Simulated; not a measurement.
## Al3GaAs4 and its competing phases

All numbers below come from an electronic-structure code, DFT PBE, scalar-relativistic, plane waves, PAW. All cells share a 420 eV cutoff and Γ-centred k meshes spaced at most about 0.3 Å⁻¹ (2π included). No spin polarisation.

Formation energies are uncorrected and refer to the elements' standard structures at the same level.

All energies are static (0 K, no zero-point motion). The reference form of As is held partly by dispersion forces, which this level lacks.

The competitors are the elements and 3 reference phases of this chemical system (from databases or known types: AlAs, AlGaAs2, GaAs), relaxed at the same level; other known phases may be missing.

The candidate was reached from: Zn3CdSe4 type (P-43m).

```
Al Ga As
1.0
     5.73277    0.00000    0.00000
     0.00000    5.73277    0.00000
     0.00000    0.00000    5.73277
Al Ga As
3 1 4
Direct
  0.00000 0.50000 0.50000
  0.50000 0.50000 0.00000
  0.50000 0.00000 0.50000
  0.00000 0.00000 0.00000
  0.74912 0.74912 0.25088
  0.74912 0.25088 0.74912
  0.25088 0.74912 0.74912
  0.25088 0.25088 0.25088
```

**Question.** Is it stable, and against what?

**Answer.** Too close to call. Its formation energy is -0.451 eV/atom. The lowest competing mixture at this composition is this:

```
phase      space group  source  share of atoms  ΔE_f (eV/atom)
 AlAs  F-43m (No. 216)     COD          0.7500          -0.487
 GaAs  F-43m (No. 216)     COD          0.2500          -0.352
```

The mixture lies at -0.453 eV/atom, and the candidate lies level with it within the noise. The candidate matches no cell in the subsets of the Crystallography Open Database and the Materials Project at hand. Checks: no imaginary mode at Γ (other wave vectors untested).
